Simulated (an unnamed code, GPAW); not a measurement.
## 1,4-phenylene between two Pd chains: relaxation, then transmission at several levels

Wanted: T(E) of 1,4-phenylene between two Pd chains at a relaxed geometry in two programs, beside the unrelaxed structure.

Calculated with GPAW 26.7.0 and the unnamed code; unnamed-code plane waves; relaxation of the junction with the lead ends held; PAW set soft_1, in the first sound run; inputs show where later runs differ.

## 1. The structure

The cell holds 26 atoms: 16 Pd, 6 C and 4 H. Its edges and angles: a = 10.798 Å, b = 9.000 Å, c = 44.470 Å, α = 90.0°, β = 90.0°, γ = 90.0°. Regions: left lead, 8 atoms (8 Pd); channel, 10 atoms (6 C and 4 H); right lead, 8 atoms (8 Pd). Vacuum lies along a and b. The structure is stacked along c, and the current runs across the ab planes.

## 2. Relaxing the atoms

Transmission follows bond lengths closely, so the atoms between the held lead ends are relaxed first, from a slightly shaken start that lets symmetry break.

input.yaml reads:

```yaml
crystal:
  lattice:
    - [10.7981810221, 0.0, 0.0]
    - [0.0, 9.0, 0.0]
    - [0.0, 0.0, 44.4696518313]
  atoms:
    - { symbol: Pd, position: [0.5, 0.5, 0.0281090575] }
    - { symbol: Pd, position: [0.5, 0.5, 0.0843271725] }
    - { symbol: Pd, position: [0.5, 0.5, 0.1405452875] }
    - { symbol: Pd, position: [0.5, 0.5, 0.1967634024] }
    - { symbol: Pd, position: [0.5, 0.5, 0.2529815174] }
    - { symbol: Pd, position: [0.5, 0.5, 0.3091996324] }
    - { symbol: Pd, position: [0.4946516978, 0.4899373492, 0.3661965683] }
    - { symbol: Pd, position: [0.5043417921, 0.5044317246, 0.4213460518] }
    - { symbol: C, position: [0.4997975013, 0.4990281908, 0.4695572468] }
    - { symbol: H, position: [0.7014459215, 0.5001945974, 0.4725760333] }
    - { symbol: H, position: [0.3047558894, 0.5012483848, 0.4713660124] }
    - { symbol: C, position: [0.6116587014, 0.4985778295, 0.4832432154] }
    - { symbol: C, position: [0.3824496151, 0.5004957155, 0.4836118704] }
    - { symbol: C, position: [0.6130175869, 0.4973326332, 0.5162246333] }
    - { symbol: C, position: [0.3905924639, 0.501274236, 0.5148738524] }
    - { symbol: H, position: [0.6933522803, 0.5071395272, 0.5278656181] }
    - { symbol: H, position: [0.3066699914, 0.4992080168, 0.5271062285] }
    - { symbol: C, position: [0.5000106125, 0.4958889041, 0.5313974645] }
    - { symbol: Pd, position: [0.504572699, 0.503004253, 0.5804561056] }
    - { symbol: Pd, position: [0.5010303071, 0.5011609938, 0.6339732184] }
    - { symbol: Pd, position: [0.5, 0.5, 0.6908003676] }
    - { symbol: Pd, position: [0.5, 0.5, 0.7470184826] }
    - { symbol: Pd, position: [0.5, 0.5, 0.8032365976] }
    - { symbol: Pd, position: [0.5, 0.5, 0.8594547125] }
    - { symbol: Pd, position: [0.5, 0.5, 0.9156728275] }
    - { symbol: Pd, position: [0.5, 0.5, 0.9718909425] }
kpoints:
  mp_grid: { grid: [1, 1, 2] }
hamiltonian:
  xc: pbe
  pseudopotentials: { kind: paw, paw: { folder: soft_1 } }
scf:
  occupations: { method: fermi_dirac, width: 0.1 }
relax:
  f_tol: 0.03
  max_steps: 80
  constraints: [{ sites: [0, 1, 2, 3, 4, 5, 20, 21, 22, 23, 24, 25] }]
```

Run with:

```console
dft run input.yaml --threads 4 --pin off --max-ram 8192MiB --backend cpu --events-out ev --progress --plain --runs-dir out
```

Numbers of over 12 decimals in the logs are rounded to 6 here.

The program printed:

```text
Engine: dft, aarch64-unknown-linux-gnu
Pseudopotentials: kind: paw
Pseudopotential: Pd, paw, valence charge 18, recommended cutoff 420 eV (normal), soft_1/Pd.paw
Pseudopotential: C, paw, valence charge 4, recommended cutoff 420 eV (normal), soft_1/C.paw
Pseudopotential: H, paw, valence charge 1, recommended cutoff 420 eV (normal), soft_1/H.paw
Functional definition: PBE
  parameter kappa = 0.804
  parameter beta = 0.066725
  exchange = pbe_x(kappa = kappa, mu = beta*pi^2/3)
  correlation = pbe_c(beta = beta)
Crystal: 26 atoms, lattice volume = 4321.722 Å³
Basis set: ecut = 420 eV, 84355 PW (Γ), exchange–correlation on 150×128×600 points (8 copies of the dense FFT grid, shifted against one another)
Bands: 190, of which v1, the nominal top of the filled ones, is band 158 counted from 1 (157 counted from 0)
Symmetry: 1 space group operations
Space group: P1 (ITA 1), of the structure as read, at distance tolerance 1.6e-4 Å
k-points: 2
Non-local potential: Pd, projectors of the file, l = 0: 2, l = 1: 2, l = 2: 2, l = 3: 1
Non-local potential: C, projectors of the file, l = 0: 2, l = 1: 2, l = 2: 1
Non-local potential: H, projectors of the file, l = 0: 2, l = 1: 1
PAW form: soft (Blöchl's): semilocal exchange-correlation on the pseudo side does not see the compensation charge
PAW one-centre angular grid: Pd, 590 points (default); XC on 64 Gauss nodes
PAW one-centre angular grid: C, 110 points (default); XC on 64 Gauss nodes
PAW one-centre angular grid: H, 110 points (default); XC on 64 Gauss nodes
Initial density: superposition of atomic densities (neutral atoms: chi_scale 0, normalization atom)
Initial wavefunctions: pseudopotential atomic-orbital guess
Functional: x = pbe(κ = 0.804, μ = 0.219515), c = pbe(β = 0.066725)
SCF iter   1: F=—  HF=-113130.152955 eV  |F-HF|=—  |Δ(HF+E_count)|=         —  Δρ=5.54e-2  dr2=3.76e2  ethr=3.10e-3  ⟨swp⟩=11.5  Hψ=1921  notcnv=0
preconditioner: auto → LDOS  [metal: Δε(μ)=0.030 eV  Ē_g=4.139 eV  σ=0.100 eV  W_gap=0.08  n_scr=386 (ndim 8)  ℏωp=7.6 eV  f_vac=0.811  D(μ)=33.56/eV (n_scr^D=122)  β→1.0]
SCF iter   2: F=—  HF=-113118.937958 eV  |F-HF|=—  |Δ(HF+E_count)|=    1.12e1  Δρ=5.04e-2  dr2=4.29e2  ethr=3.10e-3  ⟨swp⟩=13.5  Hψ=1682  notcnv=0  defer=2
SCF iter   3: F=—  HF=-113093.854153 eV  |F-HF|=—  |Δ(HF+E_count)|=    2.51e1  Δρ=9.66e-3  dr2=6.75e0  ethr=3.10e-3  ⟨swp⟩=4.0  Hψ=1000  notcnv=0  defer=28
SCF iter   4: F=—  HF=-113093.488075 eV  |F-HF|=—  |Δ(HF+E_count)|=   3.66e-1  Δρ=4.89e-3  dr2=1.76e0  ethr=2.14e-3  ⟨swp⟩=3.5  Hψ=687  notcnv=0  defer=20
SCF iter   5: F=—  HF=-113093.310819 eV  |F-HF|=—  |Δ(HF+E_count)|=   1.77e-1  Δρ=2.43e-3  dr2=5.48e-1  ethr=5.57e-4  ⟨swp⟩=2.0  Hψ=666  notcnv=0  defer=20
SCF iter   6: F=—  HF=-113093.297888 eV  |F-HF|=—  |Δ(HF+E_count)|=   1.29e-2  Δρ=1.49e-3  dr2=1.90e-1  ethr=1.73e-4  ⟨swp⟩=2.5  Hψ=636  notcnv=0  defer=20
SCF iter   7: F=—  HF=-113093.289874 eV  |F-HF|=—  |Δ(HF+E_count)|=   8.01e-3  Δρ=6.08e-4  dr2=4.63e-2  ethr=6.02e-5  ⟨swp⟩=2.0  Hψ=384  notcnv=0  defer=20
SCF iter   8: F=—  HF=-113093.290461 eV  |F-HF|=—  |Δ(HF+E_count)|=   5.86e-4  Δρ=3.69e-4  dr2=1.13e-2  ethr=1.47e-5  ⟨swp⟩=1.5  Hψ=439  notcnv=0  defer=20
SCF iter   9: F=—  HF=-113093.289855 eV  |F-HF|=—  |Δ(HF+E_count)|=   6.06e-4  Δρ=2.03e-4  dr2=4.15e-3  ethr=3.56e-6  ⟨swp⟩=2.0  Hψ=392  notcnv=0  defer=20
SCF iter  10: F=—  HF=-113093.289820 eV  |F-HF|=—  |Δ(HF+E_count)|=   3.47e-5  Δρ=1.17e-4  dr2=1.47e-3  ethr=1.31e-6  ⟨swp⟩=1.5  Hψ=363  notcnv=0  defer=20
SCF iter  11: F=—  HF=-113093.289842 eV  |F-HF|=—  |Δ(HF+E_count)|=   2.15e-5  Δρ=6.05e-5  dr2=2.37e-4  ethr=4.65e-7  ⟨swp⟩=2.0  Hψ=438  notcnv=0  defer=20
SCF iter  12: F=—  HF=-113093.289853 eV  |F-HF|=—  |Δ(HF+E_count)|=   1.12e-5  Δρ=2.94e-5  dr2=7.97e-5  ethr=7.50e-8  ⟨swp⟩=2.0  Hψ=525  notcnv=0  defer=20
SCF iter  13: F=—  HF=-113093.289867 eV  |F-HF|=—  |Δ(HF+E_count)|=   1.34e-5  Δρ=1.69e-5  dr2=2.27e-5  ethr=2.52e-8  ⟨swp⟩=1.0  Hψ=360  notcnv=0  defer=20
SCF iter  14: F=-113093.289869 eV  HF=-113093.289869 eV  |F-HF|=9.16e-7  |Δ(HF+E_count)|=   2.90e-6  Δρ=7.24e-6  dr2=4.31e-6  ethr=7.12e-9  ⟨swp⟩=4.0  Hψ=1122  notcnv=0
SCF 1 converged in 14 iterations: F = -113093.289869 eV  dr2 = 4.31e-6
  greatest PAW one-centre occupation: 1.000 electrons in one spin orbital (limit 2), on the Pd atom at site 6 (counted from 0), in its partial waves of l = 0
relax step   1: F+E_penalty+E_count = -113093.28986854 eV  Δ(F+E_penalty+E_count) = +0.000e0 eV  max|allowed force component| = 5.106e0 eV/Å  Δτ_max = 0.0000 Å  (14 SCF iters, dr2 threshold 2.25e-5 eV, accepted)
Initial density: handed on by an earlier stage of this run
Initial wavefunctions: those handed on with the density
iter 1 solved again at ethr=2.42e-4 eV; its pass at ethr=3.10e-3 eV (dr2=7.64e-1 eV) is discarded
SCF iter   1: F=—  HF=-113094.086500 eV  |F-HF|=—  |Δ(HF+E_count)|=         —  Δρ=3.94e-3  dr2=6.60e-1  ethr=2.42e-4  ⟨swp⟩=1.0  Hψ=1454  notcnv=0  defer=14
preconditioner: auto → LDOS  [metal: Δε(μ)=0.014 eV  Ē_g=4.869 eV  σ=0.100 eV  W_gap=0.03  n_scr=386 (ndim 8)  ℏωp=7.7 eV  f_vac=0.802  D(μ)=50.41/eV (n_scr^D=228)  β→1.0]
SCF iter   2: F=—  HF=-113094.031462 eV  |F-HF|=—  |Δ(HF+E_count)|=   5.50e-2  Δρ=1.34e-3  dr2=8.80e-2  ethr=2.09e-4  ⟨swp⟩=3.0  Hψ=607  notcnv=0  defer=14
SCF iter   3: F=—  HF=-113094.023511 eV  |F-HF|=—  |Δ(HF+E_count)|=   7.95e-3  Δρ=6.05e-4  dr2=3.01e-2  ethr=2.78e-5  ⟨swp⟩=2.0  Hψ=782  notcnv=0  defer=15
SCF iter   4: F=—  HF=-113094.022632 eV  |F-HF|=—  |Δ(HF+E_count)|=   8.79e-4  Δρ=2.90e-4  dr2=8.13e-3  ethr=9.52e-6  ⟨swp⟩=2.0  Hψ=446  notcnv=0  defer=15
SCF iter   5: F=—  HF=-113094.022843 eV  |F-HF|=—  |Δ(HF+E_count)|=   2.11e-4  Δρ=1.83e-4  dr2=2.52e-3  ethr=2.57e-6  ⟨swp⟩=2.0  Hψ=409  notcnv=0  defer=15
SCF iter   6: F=—  HF=-113094.022911 eV  |F-HF|=—  |Δ(HF+E_count)|=   6.76e-5  Δρ=6.94e-5  dr2=4.54e-4  ethr=7.98e-7  ⟨swp⟩=2.0  Hψ=370  notcnv=0  defer=15
SCF iter   7: F=—  HF=-113094.022940 eV  |F-HF|=—  |Δ(HF+E_count)|=   2.97e-5  Δρ=4.07e-5  dr2=1.67e-4  ethr=1.44e-7  ⟨swp⟩=2.0  Hψ=430  notcnv=0  defer=15
SCF iter   8: F=-113094.022938 eV  HF=-113094.022960 eV  |F-HF|=2.19e-5  |Δ(HF+E_count)|=   1.93e-5  Δρ=2.02e-5  dr2=3.04e-5  ethr=3.16e-8  ⟨swp⟩=3.0  Hψ=1261  notcnv=0
SCF 2 converged in 8 iterations: F = -113094.022938 eV  dr2 = 3.04e-5
  greatest PAW one-centre occupation: 1.000 electrons in one spin orbital (limit 2), on the Pd atom at site 19 (counted from 0), in its partial waves of l = 0
[...]
SCF 3 converged in 8 iterations: F = -113094.244725 eV  dr2 = 6.92e-5
relax step   3: F+E_penalty+E_count = -113094.24472541 eV  Δ(F+E_penalty+E_count) = -2.218e-1 eV  max|allowed force component| = 8.679e-1 eV/Å  Δτ_max = 0.2000 Å  (8 SCF iters, dr2 threshold 1.00e-4 eV, accepted)
[... from here on, the SCF cycles and remarks between the steps are left out ...]
relax step   4: F+E_penalty+E_count = -113094.34521569 eV  Δ(F+E_penalty+E_count) = -1.005e-1 eV  max|allowed force component| = 1.555e-1 eV/Å  Δτ_max = 0.1950 Å  (9 SCF iters, dr2 threshold 1.00e-4 eV, accepted)
relax step   5: F+E_penalty+E_count = -113094.36470963 eV  Δ(F+E_penalty+E_count) = -1.949e-2 eV  max|allowed force component| = 1.857e-1 eV/Å  Δτ_max = 0.2000 Å  (10 SCF iters, dr2 threshold 1.51e-6 eV, accepted)
relax step   6: F+E_penalty+E_count = -113094.37186710 eV  Δ(F+E_penalty+E_count) = -7.157e-3 eV  max|allowed force component| = 1.530e-1 eV/Å  Δτ_max = 0.0895 Å  (8 SCF iters, dr2 threshold 2.16e-6 eV, accepted)
relax step   7: F+E_penalty+E_count = -113094.37782888 eV  Δ(F+E_penalty+E_count) = -5.962e-3 eV  max|allowed force component| = 2.322e-2 eV/Å  Δτ_max = 0.0661 Å  (6 SCF iters, dr2 threshold 1.59e-5 eV, accepted)
relax step   8: F+E_penalty+E_count = -113094.37783711 eV  Δ(F+E_penalty+E_count) = -8.235e-6 eV  max|allowed force component| = 2.352e-2 eV/Å  Δτ_max = 0.0000 Å  (5 SCF iters, accepted)
relax step   9: F+E_penalty+E_count = -113094.37875313 eV  Δ(F+E_penalty+E_count) = -9.160e-4 eV  max|allowed force component| = 2.566e-2 eV/Å  Δτ_max = 0.0399 Å  (9 SCF iters, accepted)
relax step  10: F+E_penalty+E_count = -113094.37942872 eV  Δ(F+E_penalty+E_count) = -6.756e-4 eV  max|allowed force component| = 1.052e-2 eV/Å  Δτ_max = 0.0482 Å  (10 SCF iters, accepted)
SCF iter   1: F=—  HF=-113094.405765 eV  |F-HF|=—  |Δ(HF+E_count)|=         —  Δρ=1.83e-3  dr2=8.91e-2  ethr=2.86e-4  ⟨swp⟩=5.0  Hψ=902  notcnv=0  defer=22
preconditioner: auto → LDOS  [metal: Δε(μ)=0.035 eV  Ē_g=4.873 eV  σ=0.100 eV  W_gap=0.09  n_scr=386 (ndim 8)  ℏωp=7.7 eV  f_vac=0.801  D(μ)=52.04/eV (n_scr^D=240)  β→1.0]
SCF iter   2: F=—  HF=-113094.395080 eV  |F-HF|=—  |Δ(HF+E_count)|=   1.07e-2  Δρ=7.89e-4  dr2=4.35e-2  ethr=2.82e-5  ⟨swp⟩=3.0  Hψ=807  notcnv=0  defer=22
SCF iter   3: F=—  HF=-113094.380450 eV  |F-HF|=—  |Δ(HF+E_count)|=   1.46e-2  Δρ=1.42e-4  dr2=2.00e-3  ethr=1.38e-5  ⟨swp⟩=3.0  Hψ=634  notcnv=0  defer=22
SCF iter   4: F=—  HF=-113094.380418 eV  |F-HF|=—  |Δ(HF+E_count)|=   3.14e-5  Δρ=6.18e-5  dr2=2.91e-4  ethr=6.32e-7  ⟨swp⟩=2.0  Hψ=635  notcnv=0  defer=22
SCF iter   5: F=—  HF=-113094.380450 eV  |F-HF|=—  |Δ(HF+E_count)|=   3.19e-5  Δρ=2.53e-5  dr2=5.07e-5  ethr=9.21e-8  ⟨swp⟩=2.0  Hψ=635  notcnv=0  defer=22
SCF iter   6: F=—  HF=-113094.379793 eV  |F-HF|=—  |Δ(HF+E_count)|=   6.57e-4  Δρ=1.18e-5  dr2=1.39e-5  ethr=1.60e-8  ⟨swp⟩=2.0  Hψ=549  notcnv=0  defer=22
SCF iter   7: F=—  HF=-113094.379802 eV  |F-HF|=—  |Δ(HF+E_count)|=   8.54e-6  Δρ=7.21e-6  dr2=4.59e-6  ethr=4.41e-9  ⟨swp⟩=2.0  Hψ=526  notcnv=0  defer=22
SCF iter   8: F=—  HF=-113094.379803 eV  |F-HF|=—  |Δ(HF+E_count)|=   1.73e-6  Δρ=2.26e-6  dr2=5.17e-7  ethr=1.45e-9  ⟨swp⟩=2.0  Hψ=528  notcnv=0  defer=22
SCF iter   9: F=—  HF=-113094.379804 eV  |F-HF|=—  |Δ(HF+E_count)|=   2.86e-7  Δρ=1.20e-6  dr2=1.50e-7  ethr=3.16e-11  ⟨swp⟩=4.0  Hψ=1209  notcnv=0
SCF iter  10: F=-113094.379804 eV  HF=-113094.379804 eV  |F-HF|=3.57e-8  |Δ(HF+E_count)|=   4.15e-8  Δρ=6.70e-7  dr2=4.58e-8  ethr=3.16e-11  ⟨swp⟩=4.0  Hψ=988  notcnv=0
SCF 11 converged in 10 iterations: F = -113094.379804 eV  dr2 = 4.58e-8
relax step  11: F+E_penalty+E_count = -113094.37980366 eV  Δ(F+E_penalty+E_count) = -3.749e-4 eV  max|allowed force component| = 1.090e-2 eV/Å  Δτ_max = 0.0431 Å  (10 SCF iters, accepted)
SCF converged after 10 iterations
Free energy (F): -113094.379804 eV
Harris-Foulkes:  -113094.379804 eV  (|F-HF|=3.57e-8)
Internal energy: -113092.733058 eV  (E = F + TS)
E sigma→0 (E₀):  -113093.556431 eV
Entropy (-TS):   -1.646745 eV (-63.336 meV/atom)
Fermi energy:    -3.697482 eV
--- Per-component energies (eV) ---
  E_band       = -8920.457344
  E_kinetic    = 7782.458978
  E_local      = -111768.902533  (includes V_loc(G=0)·N_el)
  E_nonlocal   = 6118.661327
  E_hartree    = 49507.914269
  E_xc         = -2481.082177
  E_vxc        = -3119.639066  (∫ρ·V_xc dr)
  E_paw        = -61619.486192  (= ΣΔE_a)
  E_vpaw       = -6948.864572  (= ΣTr[D̂ρ^β])
  E_aug_tail   = -0.000461  (compensation charges beyond the density's cutoff)
  E_ewald      = -632.296269
  E_smearing   = -1.646745  (= −TS)
  E_closure    = 0.000000  (closes the sum)
  Σ components = -113094.379804   (vs F -113094.379804, Δ=0.00e0)
--- Forces (eV/Å), atoms counted from 1 ---
  atom   1  Pd    -0.00002635     0.00047386    -0.00022689
  atom   2  Pd     0.00005752    -0.00017235     0.00103712
  atom   3  Pd    -0.00009846     0.00136774     0.01744899
  atom   4  Pd     0.00021479     0.00247141     0.02624123
  atom   5  Pd     0.00121337    -0.00948393    -0.04326758
  atom   6  Pd     0.00140126     0.00260321     0.29226039
  atom   7  Pd    -0.00172790     0.00051430    -0.00067402
  atom   8  Pd     0.00480380    -0.00063679     0.00363997
  atom   9  C     -0.00551948     0.00410533    -0.00686367
  atom  10  H     -0.00037768    -0.00033492    -0.00115222
  atom  11  H      0.00066096     0.00187190    -0.00174659
  atom  12  C     -0.00080333     0.00325447     0.00578897
  atom  13  C     -0.00335947    -0.00692368     0.00498630
  atom  14  C      0.00459821    -0.00221158    -0.01089671
  atom  15  C      0.00197822     0.00463456    -0.00629433
  atom  16  H     -0.00109971     0.00048201     0.00521288
  atom  17  H     -0.00035955    -0.00122617     0.00188506
  atom  18  C     -0.00672955     0.00018880     0.00532758
  atom  19  Pd     0.00362043     0.00153716     0.00066807
  atom  20  Pd    -0.00148183     0.00027658     0.00121459
  atom  21  Pd     0.00185446     0.00237507    -0.29344934
  atom  22  Pd     0.00090368    -0.00928430     0.04364544
  atom  23  Pd     0.00030757     0.00243964    -0.02655407
  atom  24  Pd    -0.00003637     0.00135914    -0.01739352
  atom  25  Pd     0.00005328    -0.00013822    -0.00104934
  atom  26  Pd    -0.00001361     0.00047371     0.00021124
  max |Σ_I F_I| component: 3.43e-5 eV/Å
--- Relaxed structure (11 steps of the walk, 11 accepted, 0 SCFs on fresh bases) ---
  F+E_penalty+E_count = -113094.37980366 eV   max|allowed force component| = 1.090e-2 eV/Å
  atoms:
    - { symbol: Pd, position: [0.5, 0.5, 0.0281090575] }
    - { symbol: Pd, position: [0.5, 0.5, 0.0843271725] }
    - { symbol: Pd, position: [0.5, 0.5, 0.1405452875] }
    - { symbol: Pd, position: [0.5, 0.5, 0.196763] }
    - { symbol: Pd, position: [0.5, 0.5, 0.2529815174] }
    - { symbol: Pd, position: [0.5, 0.5, 0.3091996324] }
    - { symbol: Pd, position: [0.502317, 0.477343, 0.367624] }
    - { symbol: Pd, position: [0.500246, 0.575812, 0.425110] }
    - { symbol: C, position: [0.501519, 0.520124, 0.468136] }
    - { symbol: H, position: [0.702374, 0.509178, 0.472343] }
    - { symbol: H, position: [0.300520, 0.518246, 0.472605] }
    - { symbol: C, position: [0.613417, 0.512919, 0.483972] }
    - { symbol: C, position: [0.389800, 0.518131, 0.484118] }
    - { symbol: C, position: [0.613727, 0.512951, 0.515775] }
    - { symbol: C, position: [0.390109, 0.518087, 0.515917] }
    - { symbol: H, position: [0.702960, 0.509173, 0.527279] }
    - { symbol: H, position: [0.301081, 0.518349, 0.527541] }
    - { symbol: C, position: [0.502167, 0.520136, 0.531754] }
    - { symbol: Pd, position: [0.502723, 0.575538, 0.574791] }
    - { symbol: Pd, position: [0.501754, 0.477654, 0.632349] }
    - { symbol: Pd, position: [0.5, 0.5, 0.6908003676] }
    - { symbol: Pd, position: [0.5, 0.5, 0.7470184826] }
    - { symbol: Pd, position: [0.5, 0.5, 0.8032365976] }
    - { symbol: Pd, position: [0.5, 0.5, 0.8594547125] }
    - { symbol: Pd, position: [0.5, 0.5, 0.9156728275] }
    - { symbol: Pd, position: [0.5, 0.5, 0.9718909425] }
```

Run time: 5.7 min. Hardware: 4 threads of Arm Neoverse V1, shared host; peak memory 6.7 GiB; 22 min of CPU time.

Relaxation path:

```csv
step,energy less that of the first step (eV),largest force component (eV/Å)
1,0.0000,5.1059
2,-0.7331,1.9181
3,-0.9549,0.8679
4,-1.0553,0.1555
5,-1.0748,0.1857
6,-1.0820,0.1530
7,-1.0880,0.0232
8,-1.0880,0.0235
9,-1.0889,0.0257
10,-1.0896,0.0105
11,-1.0899,0.0109
```

The atoms that moved most (Å):

```csv
atom,dx,dy,dz,length
Pd19,-0.020,0.653,-0.252,0.700
Pd8,-0.044,0.642,0.167,0.665
Pd20,0.008,-0.212,-0.072,0.224
C18,0.023,0.218,0.016,0.220
C9,0.019,0.190,-0.063,0.201
H17,-0.060,0.172,0.019,0.184
C13,0.079,0.159,0.023,0.179
H11,-0.046,0.153,0.055,0.169
```

This step gave:

* free energy: -113094.3798 eV
* smearing term TS: 1.647 eV
* symmetry operations: 1

The relaxation lowered the energy of the cell by 1.09 eV.

(Continued in part 2 of 4.)

[Logs are printed without paths, hosts, clocks, repeated set-up lines and the standing remarks that a program may print on its own settings, such as how far it seeks lower states.]

[Hosts, paths, dates, database ids (printed as entryN), source tags and the programs' standing remarks are cut or masked in the printed files.]
